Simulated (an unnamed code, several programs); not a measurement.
Energy against volume for an ordered 4-atom cell of LaYN2 on the rocksalt lattice (P4/mmm), at fixed shape and fractional coordinates, computed by several methods (PBE and r2SCAN, where shown, with plane waves in the unnamed code); the cell shown is that of r2SCAN. With free coordinates or axes held, a curve is too stiff, and on another method's shape its minimum isn't the method's own volume. It is tetragonal, P4/mmm (No. 123); a = 3.620 Å, c = 5.116 Å in the conventional setting, 16.76 Å³ an atom. Y is surrounded by 6 N at 2.56 Å; N is surrounded by 2 Y at 2.56 Å and 4 La at 2.56 Å; La is surrounded by 6 N at 2.56 Å; N is surrounded by 2 La at 2.56 Å and 4 Y at 2.56 Å. These are computed values for a spin-unpolarised cell that may be hypothetical; none is a measurement. Energies count from each curve's lowest point; fits are third-order Birch-Murnaghan.

```xyz
4
Lattice="3.6203 0.0000 0.0000 0.0000 3.6203 0.0000 0.0000 0.0000 5.1160" Properties=species:S:1:pos:R:3 pbc="T T T"
Y     0.0000    0.0000    0.0000
N     0.0000    0.0000    2.5580
La    1.8102    1.8102    2.5580
N     1.8102    1.8102    0.0000
```

light PBE (260 eV and a coarse mesh), on the shape of the cell shown:
```
V (Å³/atom)  E (meV/atom)
     15.423         58.91
     16.093         20.21
     16.764          0.00
     17.434          2.62
     18.105         33.80
     18.775         79.41
```
The points scatter about the fit by more than 0.3 meV an atom, since at so low a cutoff the number of plane waves jumps with the volume, so no fit is quoted.

r2SCAN, on the shape of its own relaxed cell:
```
V (Å³/atom)  E (meV/atom)
     15.758         29.67
     16.261          6.94
     16.764          0.00
     17.267          6.25
     17.769         24.14
```
V₀ = 16.76 Å³ an atom and B₀ = 142 GPa.

Q: PBE, on the shape of its own relaxed cell, gives
```csv
V (Å³/atom),E (meV/atom)
15.810,28.76
16.314,6.83
16.819,0.00
17.323,6.10
17.828,23.17
```
What equilibrium volume and bulk modulus follow?

A: V₀ = 16.82 Å³ an atom and B₀ = 136 GPa.

Wall time of the runs with 4 atoms in the input, where recorded: PBE single point (11 runs), 0.59 to 1.6 s each; r2SCAN single point (5 runs), 4 to 4.6 s each. They ran on 2 threads of Arm Neoverse V1. Launch command: `dft run input.yaml --threads 2 --pin off --max-ram 2764MiB --backend cpu --events-out ev --progress --plain --runs-dir out`. This isn't a like-for-like benchmark. The hosts were shared with other jobs. The unnamed code was a development build.
